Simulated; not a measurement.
# Relaxing TlBr2

These are results of DFT PBE, scalar-relativistic, plane waves, PAW, not measurements.

The start puts TlBr2 on the MoSi2 (C11b) structure type (I4/mmm, No. 139), with Tl in place of Mo, Br in place of Si, at a guessed volume.

Input of the last, converged step (default PAW datasets):

```yaml
crystal:
  lattice:
    - [-1.8876974624, 1.8876974624, 6.8369195813]
    - [1.8876974624, -1.8876974624, 6.8369195813]
    - [1.8876974624, 1.8876974624, -6.8369195813]
  atoms:
    - { symbol: Tl, position: [0.0, 0.0, 0.0] }
    - { symbol: Br, position: [0.6307059664, 0.6307059664, 0.0] }
    - { symbol: Br, position: [0.3692940336, 0.3692940336, 0.0] }
basis:
  ecutwfc: 420
kpoints:
  mp_grid: { grid: [18, 18, 18] }
hamiltonian:
  xc: pbe
scf:
  occupations: { method: gaussian, width: 0.1 }
output:
  forces: true
  stress: true
  eigenvalues: true
relax:
  adjacent_minimum: "off"
  f_tol: 0.01
  max_steps: 80
  cell: { stress_tol: 0.05 }
```

Launched as:

```bash
dft run input.yaml --threads 1 --pin off --max-ram 2560MiB --backend cpu --events-out ev --progress --plain --runs-dir out
```

It took 44 s on 1 thread of Intel(R) Xeon(R) 6975P-C (Granite Rapids) (shared host), peak memory 0.95 GiB.

The program printed at the end:

```
SCF converged after 5 iterations
Free energy (F): -17011.704029 eV
Harris-Foulkes:  -17011.704029 eV  (|F-HF|=1.46e-11)
Internal energy: -17011.693950 eV  (E = F + TS)
E sigma→0 (E₀):  -17011.698990 eV
Entropy (-TS):   -0.010079 eV (-3.360 meV/atom)
Fermi energy:    3.577646 eV
--- Per-component energies (eV) ---
  E_band       = -83.491797
  E_kinetic    = 598.237137
  E_local      = -1774.008633  (includes V_loc(G=0)·N_el)
  E_nonlocal   = 458.475015
  E_hartree    = 638.647275
  E_xc         = -756.478837
  E_vxc        = -345.044683  (∫ρ·V_xc dr)
  E_paw        = -14659.224330  (= ΣΔE_a)
  E_vpaw       = -298.445274  (= ΣTr[D̂ρ^β])
  E_aug_tail   = 0.000032  (compensation charges beyond the density's cutoff)
  E_ewald      = -1517.341608
  E_smearing   = -0.010079  (= −TS)
  E_closure    = 0.000000  (closes the sum)
  Σ components = -17011.704029   (vs F -17011.704029, Δ=0.00e0)
--- Forces (eV/Å), atoms counted from 1 ---
  atom   1  Tl     0.00000000     0.00000000     0.00000000
  atom   2  Br     0.00000000     0.00000000    -0.00026219
  atom   3  Br     0.00000000     0.00000000     0.00026219
  max |Σ_I F_I| component: 6.94e-18 eV/Å
--- Stress (GPa, compression-positive) ---
        0.005878       0.000000       0.000000
        0.000000       0.005878       0.000000
        0.000000       0.000000       0.044460
  P = ⅓ Tr σ = 0.0187 GPa (0.187 kbar)
--- Relaxed structure (1 steps of the walk, 1 accepted, 1 SCFs on fresh bases) ---
  F+E_penalty+E_count = -17011.70402940 eV   max|allowed force component| = 2.622e-4 eV/Å   (the final SCF, on the basis selected at the relaxed cell)
  cell:  # Å, volume = 97.4508 Å³
    - [-1.887697, 1.887697, 6.836920]
    - [1.887697, -1.887697, 6.836920]
    - [1.887697, 1.887697, -6.836920]
  atoms:
    - { symbol: Tl, position: [0.0, 0.0, 0.0] }
    - { symbol: Br, position: [0.630706, 0.630706, 0.0] }
    - { symbol: Br, position: [0.369294, 0.369294, 0.0] }
```

Absolute energies hang on the potentials; compare differences alone.

The result has space group I4/mmm (No. 139). Tl is coordinated by 8 Br at 3.21 Å and 4 Tl at 3.78 Å; Br has 4 Tl at 3.21 Å, 5 Br at 3.57–3.78 Å and 4 Br at 4.22 Å.

Against the elements it lies at -0.40 eV/atom. The zero of energy is the elements' standard structures at the same level; no fitted shifts are applied.

For metals, differences of a few meV/atom aren't resolved. No dispersion correction is applied, so the spacing between layers, chains or molecules is poorly fixed, and with it the volume and density. Spin–orbit coupling is left out.

A structure relaxed within its symmetry needn't be a true minimum.